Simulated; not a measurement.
Method: DFT PBE, scalar-relativistic, plane waves, PAW. Settings: cutoff 420 eV, Γ-centred meshes spaced at most about 0.3 Å⁻¹, and about 0.25 Å⁻¹ or finer for metals (2π included), Gaussian smearing. No spin polarisation.

All energies are static (0 K, no zero-point motion).

Two relaxed structures of B2F:

1.

Space group F-43m (No. 216). a = 4.920 Å, b = 4.920 Å, c = 4.920 Å, α = 90.00°, β = 90.00°, γ = 90.00°
```csv
atom,site,symmetry,x,y,z
B,4b,-43m,0.5000,0.0000,0.0000
B,4d,-43m,0.2500,0.2500,0.7500
F,4c,-43m,0.2500,0.2500,0.2500
```

2.

Space group P6/mmm (No. 191). a = 2.959 Å, b = 2.959 Å, c = 3.822 Å, α = 90.00°, β = 90.00°, γ = 120.00°
```
atom  site  symmetry       x       y       z
   B    2d      -6m2  0.3333  0.6667  0.5000
   F    1a     6/mmm  0.0000  0.0000  0.0000
```

Question: Which form is favoured at zero pressure, and by what margin per atom?

Answer: Cell 2 is lower, by 1.04 eV/atom. Cell 1 has space group F-43m (No. 216), 9.9 Å³/atom and no gap on its mesh; cell 2 has space group P6/mmm (No. 191), 9.7 Å³/atom and no gap. Counting F atoms around B (those within 1.25 times the shortest such distance or 1.15 times the sum of covalent radii, 1.27 where that leaves under three; the shortest distance is added where it exceeds 1.18 times the sum of covalent radii; a slash parts the counts of unlike sites), cell 1 has B 4 from 2.1 Å/6 from 2.5 Å and cell 2 has B 6 from 2.6 Å. Cell 2 holds B–B nets (shortest 1.71 Å); in cell 1 the shortest B–B distance is 2.13 Å, near bonding range too. Even the lower one lies +0.40 eV/atom against the reference forms of the elements (uncorrected), so neither is stable at this level. In cell 1, around B on its first site lie 4 B at 2.13 Å and 4 F at 2.13 Å; B on its second site has 4 B at 2.13 Å and 6 F at 2.46 Å; F is surrounded by 4 B at 2.13 Å and 6 B at 2.46 Å (long against the sum of covalent radii). In cell 2, around B lie 3 B at 1.71 Å and 6 F at 2.56 Å; F is surrounded by 12 B at 2.56 Å (long against the sum of covalent radii). Both come from invented guesses. The lowest form computed isn't among them: it has space group P3m1 (No. 156), 11.1 Å³/atom and lies 0.60 eV/atom below the best shown.

Weakly bound directions are ill-defined at this level, which has no dispersion term (P6/mmm), and this can change margins and order among such cells. In F-43m, P6/mmm an odd number of electrons in the primitive cell allows no gap without spin; a larger cell or a magnetic state could open one. Cells relaxed within their symmetry can be saddle points. Some types were kept out of the candidates beforehand, so the set may lack a known form.
